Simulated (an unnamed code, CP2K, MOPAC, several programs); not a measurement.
Energy against volume for SrI2 (rutile), at fixed shape and fractional coordinates, computed by several methods (PBE and r2SCAN, where shown, with plane waves in the unnamed code); the cell shown is that of r2SCAN. With free coordinates or axes held, a curve is too stiff, and on another method's shape its minimum isn't the method's own volume. It is tetragonal, P4_2/mnm (No. 136); conventional cell a = 7.720 Å, c = 4.953 Å, 49.20 Å³ an atom. Around Sr lie 6 I at 3.29 Å; around I lie 3 Sr at 3.29 Å. (Calculated; spin-unpolarised; the phase may be known or hypothetical.) Energies count from each curve's lowest point; fits are third-order Birch-Murnaghan.

```
Sr I
1.0
     7.72046    0.00000    0.00000
     0.00000    7.72046    0.00000
     0.00000    0.00000    4.95293
Sr I
2 4
Direct
  0.00000 0.00000 0.00000
  0.50000 0.50000 0.50000
  0.30172 0.30172 0.00000
  0.19828 0.80172 0.50000
  0.80172 0.19828 0.50000
  0.69828 0.69828 0.00000
```

PBE, on the shape of its own relaxed cell:

| V (Å³/atom) | E (meV/atom) |
| --- | --- |
| 47.076 | 11.20 |
| 48.578 | 2.63 |
| 50.080 | 0.00 |
| 51.583 | 2.40 |
| 53.085 | 9.08 |

V₀ = 50.07 Å³ an atom and B₀ = 18 GPa.

Question: r2SCAN, on the shape of its own relaxed cell, gives

| V (Å³/atom) | E (meV/atom) |
| --- | --- |
| 46.251 | 12.33 |
| 47.728 | 2.93 |
| 49.204 | 0.00 |
| 50.680 | 2.55 |
| 52.156 | 9.74 |

What equilibrium volume and bulk modulus follow?

Answer: V₀ = 49.21 Å³ an atom and B₀ = 20 GPa.

PM7 (MOPAC), on the shape of the cell shown, as a cluster of 48 atoms at the zone centre:
```
V (Å³/atom)  E (meV/atom)
     43.299          0.00
     46.251         19.83
     49.204         73.93
     52.156        147.50
     55.108        219.04
```
The lowest point is an end point, so the minimum isn't bracketed.

light PBE (260 eV, its own mesh), on the shape of the cell shown:
```tsv
V (Å³/atom)	E (meV/atom)
45.267	26.79
47.235	2.70
49.204	3.32
51.172	0.35
53.140	0.00
55.108	24.17
```
The points scatter about a smooth fit, as a low cutoff and a light mesh can make them, so no fit is quoted.

PBE/DZVP (CP2K), on the shape of the cell shown:
```csv
V (Å³/atom),E (meV/atom)
43.299,69.59
46.251,19.39
49.204,0.00
52.156,2.71
55.108,21.32
```
V₀ = 50.22 Å³ an atom and B₀ = 18 GPa.

Wall-clock times, where recorded: PBE single point in the unnamed code (11 runs, 6 atoms), 1.2 to 9.1 s each on 2 threads; r2SCAN single point in the unnamed code (5 runs, 6 atoms), 19 to 21 s each on 2 threads. They ran on Arm Neoverse V1. The hosts were shared with other jobs. The unnamed code was a development build.
